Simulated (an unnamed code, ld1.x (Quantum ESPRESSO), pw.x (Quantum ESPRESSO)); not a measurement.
**From atom to crystal: ultrasoft potential for Fe**

| Property | Result |
| --- | --- |
| Element | Fe (Z = 26) |
| Generator | ld1.x (Quantum ESPRESSO) 7.5 |
| Type | ultrasoft |
| Functional | PBEsol |
| Relativity | scalar-relativistic |
| Frozen core | [Ar] |
| Valence charge | 8 |
| Reference configuration | 3d7 4s1 4p0 |
| Partial waves | 4s (bound): rcut 2.35, rcutus 2.50 bohr; 4s channel at 0.55 Ry: rcut 2.35, rcutus 2.50 bohr; 4p (bound, empty): rcut 2.70, rcutus 3.15 bohr; 4p channel at 4.8 Ry: rcut 2.70, rcutus 3.15 bohr; 3d (bound): rcut 1.25, rcutus 1.75 bohr; 3d channel at 0.6 Ry: rcut 1.25, rcutus 1.75 bohr |
| Local potential | all-electron potential smoothed inside 3.05 bohr (lloc = -1) |
| Core correction | none |
| Augmentation charge | PSQ, inside the norm-conserving radii |

Atomic tests: cutoffs needed: 35 Ry and 55 Ry (the cutoffs (Ry, on a coarse ladder) from which the occupation-weighted sum of valence levels, in a spherical-Bessel basis at the reference potential, stays within 10 and 1 mRy of its value at 400 Ry); ghost test: no extra level below or beside the all-electron valence levels (s, p, d, f tested) (spherical-Bessel basis up to 400 Ry, 20 bohr box); configuration tests: 1 of 7 tests not solved or not reliable.

Crystal test: fcc Fe in pw.x 7.5, no spin, 16³ k-points, Fermi–Dirac smearing 0.01 Ry, cutoffs 70/560 Ry. The lattice is a test structure that the element need not adopt, and mesh and smearing are coarse. Spin polarisation and strong correlation are left out, which matters for this element.

pw.x input:

```
&control
  calculation='scf', prefix='x', pseudo_dir='./', outdir='./tmp', tstress=.true., disk_io='none'
/
&system
  ibrav=0, nat=1, ntyp=1, ecutwfc=70, ecutrho=560, nbnd=11,
  occupations='smearing', smearing='fd', degauss=0.01
/
&electrons
  conv_thr=1e-09, mixing_beta=0.4, electron_maxstep=70
/
ATOMIC_SPECIES
Fe 1.0 Fe.UPF
CELL_PARAMETERS angstrom
  0.00000000 1.70322341 1.70322341
  1.70322341 0.00000000 1.70322341
  1.70322341 1.70322341 0.00000000
ATOMIC_POSITIONS crystal
Fe 0.0000 0.0000 0.0000
K_POINTS automatic
16 16 16 0 0 0
```

```bash
pw.x < Fe.scf.in > Fe.scf.out
```

How does the run end?

It converges; the pressure is 25.32 GPa against 0.60 GPa from all-electron LAPW. The largest radius (3.15 bohr) exceeds half the bond length (2.28 bohr), so the spheres overlap, which is one possible source of error among others. This is a poor potential for the solid. Atomic configuration tests: 1 of 7 tests not solved or not reliable. The log shows:

```
     charge density cutoff     =     560.0000  Ry
     scf convergence threshold =      1.0E-09
     Exchange-correlation= PBESOL
     number of k points=   145  Fermi-Dirac smearing, width (Ry)=  0.0100
     iteration #  1     ecut=    70.00 Ry     beta= 0.40
     total energy              =     -42.62912945 Ry
     estimated scf accuracy    <       0.45616856 Ry
     iteration #  2     ecut=    70.00 Ry     beta= 0.40
     total energy              =     -42.74110032 Ry
     estimated scf accuracy    <       0.04006837 Ry
     iteration #  3     ecut=    70.00 Ry     beta= 0.40
     total energy              =     -42.74897035 Ry
     estimated scf accuracy    <       0.00049738 Ry
     iteration #  4     ecut=    70.00 Ry     beta= 0.40
     total energy              =     -42.74899436 Ry
     estimated scf accuracy    <       0.00006616 Ry
     iteration #  5     ecut=    70.00 Ry     beta= 0.40
     total energy              =     -42.74899760 Ry
     estimated scf accuracy    <       0.00000198 Ry
     iteration #  6     ecut=    70.00 Ry     beta= 0.40
     total energy              =     -42.74899790 Ry
     estimated scf accuracy    <       0.00000248 Ry
     iteration #  7     ecut=    70.00 Ry     beta= 0.40
     total energy              =     -42.74899752 Ry
     estimated scf accuracy    <       0.00000108 Ry
     iteration #  8     ecut=    70.00 Ry     beta= 0.40
     the Fermi energy is    15.5419 ev
!    total energy              =     -42.74899770 Ry
     estimated scf accuracy    <          3.8E-10 Ry
     smearing contrib. (-TS)   =      -0.00735381 Ry
     The total energy is F=E-TS. E is the sum of the following terms:
     one-electron contribution =       4.04910741 Ry
     hartree contribution      =       7.45869316 Ry
     xc contribution           =      -8.66614379 Ry
     ewald contribution        =     -45.58330066 Ry
     convergence has been achieved in   8 iterations
          total   stress  (Ry/bohr**3)                   (kbar)     P=      253.23
     Message from routine punch:
     Nothing written, as per user request (disk_io='none')
```

One of the runs behind this took 2.1 s on one thread of Arm Neoverse N1. The machine was shared with other jobs.
